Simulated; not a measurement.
**Structure relaxation of SnSe3**

All numbers below come from DFT PBE, scalar-relativistic, plane waves, PAW. Cutoff 420 eV, Γ-centred k mesh, Gaussian smearing, no spin polarisation in the final step.

The start puts SnSe3 on the BiF3 (D0_3) structure type (Fm-3m, No. 225), with Sn in place of Bi, Se in place of F, at a guessed volume.

```yaml
crystal:
  lattice:
    - [0.00000, 3.90310, 3.90310]
    - [3.90310, 0.00000, 3.90310]
    - [3.90310, 3.90310, 0.00000]
  atoms:
    - { symbol: Sn, position: [0.00000, 0.00000, 0.00000] }
    - { symbol: Se, position: [0.50000, 0.50000, 0.50000] }
    - { symbol: Se, position: [0.25000, 0.25000, 0.25000] }
    - { symbol: Se, position: [0.75000, 0.75000, 0.75000] }
```

Cell and atoms relax at zero pressure; the relaxation can't lower the symmetry of the start. After a coarse first stage the cell is made exact in the group found at 0.06 Å.

Formation energies are uncorrected and refer to the elements' standard structures at the same level.

Question: Describe the relaxed structure.

Answer: It keeps Fm-3m (No. 225). The result has the BiF3 (D0_3) structure. Conventional cell: a = 7.102 Å. Sn is coordinated by 8 Se at 3.08 Å and 6 Se at 3.55 Å; around Se on Wyckoff site b (1 atom of the primitive cell) lie 8 Se at 3.08 Å and 6 Sn at 3.55 Å; Se on Wyckoff site c (2 atoms of the primitive cell) is coordinated by 4 Se at 3.08 Å, 4 Sn at 3.08 Å and 6 Se at 3.55 Å.

```cif
data_structure
_symmetry_space_group_name_H-M 'Fm-3m'
_symmetry_Int_Tables_number 225
_cell_length_a 7.1021
_cell_length_b 7.1021
_cell_length_c 7.1021
_cell_angle_alpha 90.000
_cell_angle_beta 90.000
_cell_angle_gamma 90.000
_cell_volume 358.23
loop_
_atom_site_label
_atom_site_type_symbol
_atom_site_symmetry_multiplicity
_atom_site_Wyckoff_symbol
_atom_site_fract_x
_atom_site_fract_y
_atom_site_fract_z
_atom_site_occupancy
Sn1 Sn 4 a 0.00000 0.00000 0.00000 1
Se1 Se 4 b 0.50000 0.00000 0.00000 1
Se2 Se 8 c 0.25000 0.75000 0.75000 1
```

Question: What are its volume, energy, density and gap?

Answer: The volume per atom is 22.39 Å³ and the density is 6.59 g/cm³. The energy over the elements is 0.25 eV/atom. The gap on the 12×12×12 mesh is 0 eV (a metal).

The final run used a 12×12×12 mesh on its 4-atom cell and 0.10 eV smearing. The k mesh leaves about 4 meV/atom of noise in metals. A structure relaxed within its symmetry needn't be a true minimum.

Cost: 3 runs of about 0.35 core-minutes in all, on AMD EPYC 9R45 (Zen 5) (shared hosts).